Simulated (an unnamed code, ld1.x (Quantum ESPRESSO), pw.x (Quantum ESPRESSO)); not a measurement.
**pw.x on sc Al: one setting changed**

Potential: PAW, ld1.x (Quantum ESPRESSO) 7.5, PBE; core [Ne], reference 3s2 3p1; waves: 3s (bound): rcut 1.80, rcutus 2.05 bohr; 3s channel at 2.6 Ry: rcut 1.80, rcutus 2.05 bohr; 3p (bound): rcut 2.00, rcutus 2.50 bohr; 3p channel at 5 Ry: rcut 2.00, rcutus 2.50 bohr; 3d channel at 0.1 Ry: rcut 2.40, rcutus 2.60 bohr; 3d channel at 2.8 Ry: rcut 2.40, rcutus 2.60 bohr; local part: all-electron potential smoothed inside 1.95 bohr (lloc = -2); core correction: Bessel-smoothed model core inside 1.05 bohr; augmentation: PSQ, inside the norm-conserving radii.

The reference run (k-mesh 12³, cutoffs 40/320 Ry, Fermi–Dirac 0.01 Ry, mixing_beta 0.4, conv_thr 1e-9, no spin) gives 0.21 GPa at 20.086 Å³/atom, where all-electron LAPW gives 0.26 GPa. This run, with its own iteration cap, changes smearing to box, a wrong or extreme entry chosen on purpose.

```
&control
  calculation='scf', prefix='x', pseudo_dir='./', outdir='./tmp', tstress=.true., disk_io='none'
/
&system
  ibrav=0, nat=1, ntyp=1, ecutwfc=40, ecutrho=320, nbnd=8,
  occupations='smearing', smearing='box', degauss=0.01
/
&electrons
  conv_thr=1e-09, mixing_beta=0.4, electron_maxstep=70
/
ATOMIC_SPECIES
Al 1.0 Al.UPF
CELL_PARAMETERS angstrom
  2.71830272 0.00000000 0.00000000
  0.00000000 2.71830272 0.00000000
  0.00000000 0.00000000 2.71830272
ATOMIC_POSITIONS crystal
Al 0.0000 0.0000 0.0000
K_POINTS automatic
12 12 12 0 0 0
```

```bash
pw.x < Al.scf.in > Al.scf.out
```

**Question.** How does the run end?

**Answer.** It stops with "set_occupations: smearing box unknown".

```
Error in routine  set_occupations (1):
      smearing box unknown
```

One of the runs behind this took 1.6 s of wall time on one thread (processor not recorded).
